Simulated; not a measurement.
# TaO2: further runs on a relaxed guess

This session takes a relaxed cell of TaO2 and sets out to compute bands, density of states and charges.

Method: DFT PBE, scalar-relativistic, plane waves, PAW.

## 1. The system as given

It takes space group P6mm (No. 183, hexagonal). The conventional cell has a = 3.662 Å, b = 3.662 Å, c = 3.216 Å, α = 90.00°, β = 90.00°, γ = 120.00°. Ta (site symmetry 6mm) has 6 O at 2.12 Å as nearest neighbours. O (site symmetry 3m) is surrounded by 3 O at 2.11 Å and 3 Ta at 2.12 Å.

Coordinates:

```
CELL_PARAMETERS angstrom
3.66175 0.00000 0.00000
-1.83087 3.17117 0.00000
0.00000 0.00000 3.21628
ATOMIC_POSITIONS crystal
Ta 0.00000 0.00000 0.45388
O 0.33333 0.66667 0.49782
O 0.66667 0.33333 0.49782
```

It is the end of an earlier relaxation with the same method, from a generated guess; it is a trial structure. At a tolerance of 0.05 Å it has space group P6mm (No. 183); it has 12.45 Å³/atom, an uncorrected energy of -1.62 eV/atom over the elements.

## 2. Static run: bands, density of states and charges

Contents of input.yaml:

```yaml
crystal:
  lattice:
    - [3.6617485943, 0.0, 0.0]
    - [-1.8308742971, 3.1711673049, 0.0]
    - [0.0, 0.0, 3.2162838426]
  atoms:
    - { symbol: Ta, position: [0.0, 0.0, 0.45388289] }
    - { symbol: O, position: [0.3333333333, 0.6666666667, 0.497823625] }
    - { symbol: O, position: [0.6666666667, 0.3333333333, 0.497823625] }
basis:
  ecutwfc: 420
kpoints:
  mp_grid: { grid: [12, 12, 14] }
  band_path:
    path:
      - [[0.0, 0.0, 0.0], [0.5, 0.0, 0.0], [0.33333333, 0.33333333, 0.0], [0.0, 0.0, 0.0], [0.0, 0.0, 0.5], [0.5, 0.0, 0.5], [0.33333333, 0.33333333, 0.5], [0.0, 0.0, 0.5]]
      - [[0.5, 0.0, 0.5], [0.5, 0.0, 0.0]]
      - [[0.33333333, 0.33333333, 0.5], [0.33333333, 0.33333333, 0.0]]
    npoints: 14
hamiltonian:
  xc: pbe
scf:
  occupations: { method: gaussian, width: 0.1 }
  n_extra_bands: 7
output:
  forces: true
  stress: true
  eigenvalues: true
  populations: true
  dos: { projected: true, de: 0.02, nscf_kmesh: { grid: [15, 15, 17] } }
  bader: true
  write_density: true
  write_potential: true
  elf: true
  volumetric_format: npy
```

Launch:

```bash
> dft run input.yaml --threads 1 --pin off --max-ram 2560MiB --backend cpu --events-out ev --progress --plain --runs-dir out
```

What it wrote:

```text
Warning: RAYON_NUM_THREADS=1 ignored (pool sized by the plan → 1); use --threads N
scf.n_extra_bands = 7 over 13 filled bands (N_el = 25.0): the run solves 20 bands
Engine: dft, x86_64-unknown-linux-gnu
Pseudopotentials: kind: paw
Pseudopotential: Ta, paw, valence charge 13, recommended cutoff 420 eV (normal), Ta.paw
Pseudopotential: O, paw, valence charge 6, recommended cutoff 420 eV (normal), O.paw
Functional definition: PBE
  parameter kappa = 0.804
  parameter beta = 0.06672455060314922
  exchange = pbe_x(kappa = kappa, mu = beta*pi^2/3)
  correlation = pbe_c(beta = beta)
Crystal: 3 atoms, lattice volume = 37.348 Å³
Basis set: ecut = 420 eV, 731 PW (Γ), exchange–correlation on 50×50×48 points (8 copies of the dense FFT grid, shifted against one another)
Bands: 20, of which v1, the nominal top of the filled ones, is band 13 counted from 1 (12 counted from 0)
Symmetry: 12 space group operations
Space group: P6mm (ITA 183), of the structure as read, at distance tolerance 3.3e-5 Å
k-points: 152 of 2016 (time reversal used)
Non-local potential: Ta, projectors of the file, l = 0: 3, l = 1: 2, l = 2: 2, l = 3: 1
Non-local potential: O, projectors of the file, l = 0: 2, l = 1: 2, l = 2: 1
PAW form: soft (Blöchl's): semilocal exchange-correlation on the pseudo side does not see the compensation charge
PAW one-centre angular grid: Ta, 590 points (default); XC on 64 Gauss nodes
PAW one-centre angular grid: O, 110 points (default); XC on 64 Gauss nodes
Initial density: superposition of atomic densities (neutral atoms: chi_scale 0, normalization atom), corrected by the library's trained network
Initial wavefunctions: pseudopotential atomic-orbital guess
Functional: x = pbe(κ = 0.804, μ = 0.2195149727645171), c = pbe(β = 0.06672455060314922)
SCF iter   1: F=—  HF=-11067.069778 eV  |F-HF|=—  |Δ(HF+E_count)|=         —  Δρ=1.61e-2  dr2=1.11e-1  ethr=1.77e-3  ⟨swp⟩=5.2  Hψ=15640  notcnv=0  defer=51
preconditioner: auto → none  [metal: Δε(μ)=0.008 eV  Ē_g=13.496 eV  σ=0.100 eV  W_gap=0.04  n_scr=8 (ndim 8)  ℏωp=25.1 eV  f_vac=0.000  D(μ)=0.56/eV (n_scr^D=0)  sad-step TF]
SCF iter   2: F=—  HF=-11067.059067 eV  |F-HF|=—  |Δ(HF+E_count)|=   1.07e-2  Δρ=1.07e-2  dr2=5.90e-2  ethr=4.43e-4  ⟨swp⟩=1.0  Hψ=4256  notcnv=0  defer=79
SCF iter   3: F=—  HF=-11067.046825 eV  |F-HF|=—  |Δ(HF+E_count)|=   1.22e-2  Δρ=1.56e-3  dr2=1.05e-3  ethr=2.36e-4  ⟨swp⟩=2.1  Hψ=3413  notcnv=0  defer=79
SCF iter   4: F=—  HF=-11067.046635 eV  |F-HF|=—  |Δ(HF+E_count)|=   1.90e-4  Δρ=4.41e-4  dr2=9.07e-5  ethr=4.20e-6  ⟨swp⟩=2.5  Hψ=4798  notcnv=0  defer=178
SCF iter   5: F=—  HF=-11067.046604 eV  |F-HF|=—  |Δ(HF+E_count)|=   3.15e-5  Δρ=8.35e-5  dr2=3.41e-6  ethr=3.63e-7  ⟨swp⟩=2.5  Hψ=4447  notcnv=0  defer=178
SCF iter   6: F=—  HF=-11067.046603 eV  |F-HF|=—  |Δ(HF+E_count)|=   4.55e-7  Δρ=2.17e-5  dr2=2.35e-7  ethr=1.37e-8  ⟨swp⟩=2.4  Hψ=4360  notcnv=0  defer=178
SCF iter   7: F=-11067.046603 eV  HF=-11067.046603 eV  |F-HF|=2.76e-9  |Δ(HF+E_count)|=   2.92e-8  Δρ=4.34e-6  dr2=6.34e-9  ethr=4.00e-10  ⟨swp⟩=12.5  Hψ=18692  notcnv=0
SCF 1 converged in 7 iterations: F = -11067.046603 eV  dr2 = 6.34e-9
NSCF: frozen V_eff on 129 k-points
NSCF: frozen V_eff on 243 k-points
SCF converged after 7 iterations
Free energy (F): -11067.046603 eV
Harris-Foulkes:  -11067.046603 eV  (|F-HF|=2.76e-9)
Internal energy: -11067.041501 eV  (E = F + TS)
E sigma→0 (E₀):  -11067.044052 eV
Entropy (-TS):   -0.005102 eV (-1.701 meV/atom)
Fermi energy:    11.561434 eV
--- Per-component energies (eV) ---
  E_band       = -178.779139
  E_kinetic    = 712.224085
  E_local      = -1484.489141  (includes V_loc(G=0)·N_el)
  E_nonlocal   = 109.623867
  E_hartree    = 528.452799
  E_xc         = -364.329438
  E_vxc        = -390.181400  (∫ρ·V_xc dr)
  E_paw        = -8711.603217  (= ΣΔE_a)
  E_vpaw       = -182.869133  (= ΣTr[D̂ρ^β])
  E_aug_tail   = 0.005066  (compensation charges beyond the density's cutoff)
  E_ewald      = -1856.925522
  E_smearing   = -0.005102  (= −TS)
  E_closure    = 0.000000  (closes the sum)
  Σ components = -11067.046603   (vs F -11067.046603, Δ=0.00e0)
--- Forces (eV/Å), atoms counted from 1 ---
  atom   1  Ta     0.00000000    -0.00000000     0.00000468
  atom   2  O      0.00000000    -0.00000000    -0.00002686
  atom   3  O     -0.00000000     0.00000000    -0.00002686
  max |Σ_I F_I| component: 4.90e-5 eV/Å
--- Stress (GPa, compression-positive) ---
        0.004174      -0.000000      -0.000000
       -0.000000       0.004174      -0.000000
        0.000000       0.000000       0.014067
  P = ⅓ Tr σ = 0.0075 GPa (0.075 kbar)
--- Band table (eV; the first three rows and the last of 152) ---
  k-point 0: bands = ["-57.3176", "-23.7763", "-23.5967", "-23.5967", "-8.6355", "-4.2660", "4.0092", "4.0092", "7.7599", "8.8230", "10.7993", "10.7993", "10.8569", "14.1151", "14.1151", "18.2074", "19.7165", "19.7165", "24.2493", "24.2493"]
  k-point 1: bands = ["-57.3171", "-23.7883", "-23.5956", "-23.5956", "-8.6251", "-4.2610", "4.0182", "4.0182", "7.5621", "9.1140", "10.7989", "10.7989", "10.8206", "14.0098", "14.0098", "18.2725", "19.7145", "19.7145", "24.5054", "24.5054"]
  k-point 2: bands = ["-57.3157", "-23.8219", "-23.5927", "-23.5927", "-8.5956", "-4.2468", "4.0435", "4.0435", "7.1888", "9.7803", "10.7222", "10.7953", "10.7953", "13.7340", "13.7340", "18.4375", "19.7080", "19.7080", "25.2292", "25.2292"]
  k-point 151: bands = ["-57.3024", "-23.9968", "-23.7212", "-23.7212", "-6.1833", "-6.1833", "4.2417", "6.7763", "6.7763", "8.5429", "8.5429", "11.8653", "13.7821", "13.7821", "15.3736", "16.1588", "16.1991", "16.1991", "23.4126", "24.9051"]
--- Löwdin populations: 3 sites ---
  site symbol       q [e]
     0     Ta     11.6427
     1      O      6.6195
     2      O      6.6195
  spilling = 0.004734 (of n_electrons = 25.000000)
--- Bader charges: 3 sites ---
  site symbol  charge [e]  shift [e]
     0     Ta      2.2353     0.0009
     1      O     -1.1176     0.0005
     2      O     -1.1176     0.0005
  estimated error of the sums over rays = 4.1e-4 e
```

It took 84 s on 1 thread of Intel Xeon Platinum 8259CL at 2.50GHz (Skylake/Cascade Lake), shared host; peak memory 0.45 GiB.

Per atom:

```
atom  Löwdin electrons  Bader charge (e)  Bader volume (Å³)
 Ta1             11.64             +2.24               14.7
  O2              6.62             -1.12               11.3
  O3              6.62             -1.12               11.3
```

bands.tsv at the labelled points (eV, zero at the Fermi level; the bands nearest the Fermi level):

```
point  band 9  band 10  band 11  band 12  band 13  band 14  band 15  band 16
    Γ   -3.80    -2.74    -0.76    -0.76    -0.70     2.55     2.55     6.65
    M   -3.65    -2.77    -2.46    -1.70    -1.34     2.18     3.90     3.92
    K   -3.40    -2.78    -2.78    -2.31     0.27     3.38     3.38     4.29
    Γ   -3.80    -2.74    -0.76    -0.76    -0.70     2.55     2.55     6.65
    A   -5.67    -1.39    -0.81    -0.81     0.94     0.94     4.16     5.25
    L   -5.19    -3.09    -2.66    -1.23     0.15     3.17     4.02     4.33
    H   -4.79    -3.02    -3.02     0.30     2.22     2.22     3.81     4.60
    A   -5.67    -1.39    -0.81    -0.81     0.94     0.94     4.16     5.25
    L   -5.19    -3.09    -2.66    -1.23     0.15     3.17     4.02     4.33
    M   -3.65    -2.77    -2.46    -1.70    -1.34     2.18     3.90     3.92
    H   -4.79    -3.02    -3.02     0.30     2.22     2.22     3.81     4.60
    K   -3.40    -2.78    -2.78    -2.31     0.27     3.38     3.38     4.29
```

Counts of states by energy window (eV from the Fermi level), total and by projection:

```csv
from,to,total,Ta 5d,O 2p
-7,-6,1.51,0.24,1.17
-6,-5,1.49,0.31,1.09
-5,-4,1.62,0.29,1.22
-4,-3,1.89,0.34,1.45
-3,-2,2.41,0.64,1.58
-2,-1,2.60,0.48,1.95
-1,0,0.93,0.24,0.59
0,1,0.84,0.64,0.11
1,2,1.28,1.01,0.16
2,3,1.64,1.25,0.28
3,4,1.15,0.75,0.25
4,5,0.94,0.66,0.09
5,6,1.03,0.60,0.19
```

A further 13 or so states lie below the table's range.

Density in a lattice plane of the grid's cell (edges 3.66 and 3.66 Å, at 0.454 of the third edge), which holds Ta and O.

Values in e/Å³, 12 rows by 12 columns:
```
4.32 3.75 1.69 0.60 0.58 0.74 0.71 0.55 0.56 1.62 3.89 4.46
3.31 1.69 0.72 0.96 1.81 2.39 1.73 0.89 0.70 1.60 3.26 3.89
0.99 0.60 0.96 2.75 5.08 5.11 2.62 0.89 0.55 0.92 1.60 1.62
0.37 0.58 1.81 5.08 6.77 5.09 1.90 0.56 0.39 0.55 0.70 0.56
0.35 0.74 2.39 5.11 5.09 2.41 0.76 0.36 0.56 0.89 0.89 0.55
0.36 0.71 1.73 2.62 1.90 0.76 0.43 0.76 1.90 2.62 1.73 0.71
0.35 0.55 0.89 0.89 0.56 0.36 0.76 2.41 5.09 5.11 2.39 0.74
0.37 0.56 0.70 0.55 0.39 0.56 1.90 5.09 6.77 5.08 1.81 0.58
0.99 1.62 1.60 0.92 0.55 0.89 2.62 5.11 5.08 2.75 0.96 0.60
3.31 3.89 3.26 1.60 0.70 0.89 1.73 2.39 1.81 0.96 0.72 1.69
4.32 4.46 3.89 1.62 0.56 0.55 0.71 0.74 0.58 0.60 1.69 3.75
3.21 4.32 3.31 0.99 0.37 0.35 0.36 0.35 0.37 0.99 3.31 4.32
```
Columns run along the first of these edges and rows up along the second, over one cell in 12 and 12 even steps from the bottom left corner. Atoms in the plane (fractional): Ta at (0.00, 0.00), O at (0.33, 0.67), O at (0.67, 0.33).

ELF in the same plane.

Values, 12 rows by 12 columns:
```
0.41 0.69 0.51 0.24 0.40 0.46 0.46 0.38 0.19 0.50 0.73 0.46
0.74 0.51 0.28 0.65 0.80 0.78 0.80 0.68 0.26 0.51 0.74 0.73
0.32 0.24 0.65 0.82 0.67 0.68 0.83 0.67 0.20 0.30 0.51 0.50
0.11 0.40 0.80 0.67 0.43 0.67 0.77 0.40 0.14 0.20 0.26 0.19
0.11 0.46 0.78 0.68 0.67 0.78 0.45 0.12 0.40 0.67 0.68 0.38
0.09 0.46 0.80 0.83 0.77 0.45 0.17 0.45 0.77 0.83 0.80 0.46
0.11 0.38 0.68 0.67 0.40 0.12 0.45 0.78 0.67 0.68 0.78 0.46
0.11 0.19 0.26 0.20 0.14 0.40 0.77 0.67 0.43 0.67 0.80 0.40
0.32 0.50 0.51 0.30 0.20 0.67 0.83 0.68 0.67 0.82 0.65 0.24
0.74 0.73 0.74 0.51 0.26 0.68 0.80 0.78 0.80 0.65 0.28 0.51
0.41 0.46 0.73 0.50 0.19 0.38 0.46 0.46 0.40 0.24 0.51 0.69
0.01 0.41 0.74 0.32 0.11 0.11 0.09 0.11 0.11 0.32 0.74 0.41
```
Columns run along the first of these edges and rows up along the second, over one cell in 12 and 12 even steps from the bottom left corner. Atoms in the plane (fractional): Ta at (0.00, 0.00), O at (0.33, 0.67), O at (0.67, 0.33).

Both are smooth fields of the valence electrons: close to the nuclei they are not physical.

Outside the cores ELF peaks at 0.86 in the shell around O, 0.6 Å from O; 0.79 on the Ta–Ta line, 1.6 Å from Ta.

## 3. The same system, input altered

Contents of input.yaml:

```yaml
crystal:
  lattice:
    - [3.6617485943, 0.0, 0.0]
    - [-1.8308742971, 3.1711673049, 0.0]
    - [0.0, 0.0, 3.2162838426]
  atoms:
    - { symbol: Ta, position: [0.0, 0.0, 0.45388289] }
    - { symbol: O, position: [0.3333333333, 0.6666666667, 0.497823625] }
    - { symbol: O, position: [0.6666666667, 0.3333333333, 0.497823625] }
basis:
  ecutwfc: 420
kpoints:
  mp_grid: { grid: [12, 12, 14] }
hamiltonian:
  xc: pbe
scf:
  occupations: { method: fixed }
  max_iter: 100
output:
  forces: true
  eigenvalues: true
  stress: true
```

Launch:

```bash
> dft run input.yaml --threads 1 --pin off --max-ram 2560MiB --backend cpu --events-out ev --progress --plain --runs-dir out
```

What it wrote:

```text
Error: inconsistent input (scf.occupations.method, magnetization): a σ = 0 step fill (method: fixed, or a smearing width below the step floor) cannot realise an odd electron count (25) without a locked total moment — the per-k integer fill puts the same N_el/2 bands in each spin channel; set magnetization.spin_polarized: true with magnetization.spin_locking.lock_magnetization: hard and an odd magnetization.initial_magnetization (the unpaired electron then fills one channel), or use a smearing method with a finite width, such as fermi_dirac
```

It took 0.19 s on 1 thread of Intel Xeon Platinum 8259CL at 2.50GHz (Skylake/Cascade Lake), shared host; peak memory 0.088 GiB.

## 4. What went wrong

The run ended at the input check. Its message: «inconsistent input (scf.occupations.method, magnetization): a σ = 0 step fill (method: fixed, or a smearing width below the step floor) cannot realise an odd electron count (25) without a locked total moment ...»

Look at the input: scf.occupations.method is fixed. Integer fillings are wrong where bands cross the Fermi level, and an odd count or a moment must be fixed by hand.

Remedy: set scf.occupations.method to gaussian.

## 5. Results

```
                 quantity                 value
                      gap          none (metal)
states at the Fermi level  0.62 per eV per cell
            Bader charges   Ta +2.24, O -1.12 e
```

Bands cross the Fermi level: a metal at this level of theory. Of the projected weight within 0.25 eV of the Fermi level, the largest part is O 2p (44 %) and Ta 5d (40 %). Charge transfer between the atoms is strong (Bader charges up to 2.2 e). Spin-orbit coupling is left out, which matters for the bands of Ta. Spin polarisation is off in the runs that give these values; a magnetic solution could lie lower.
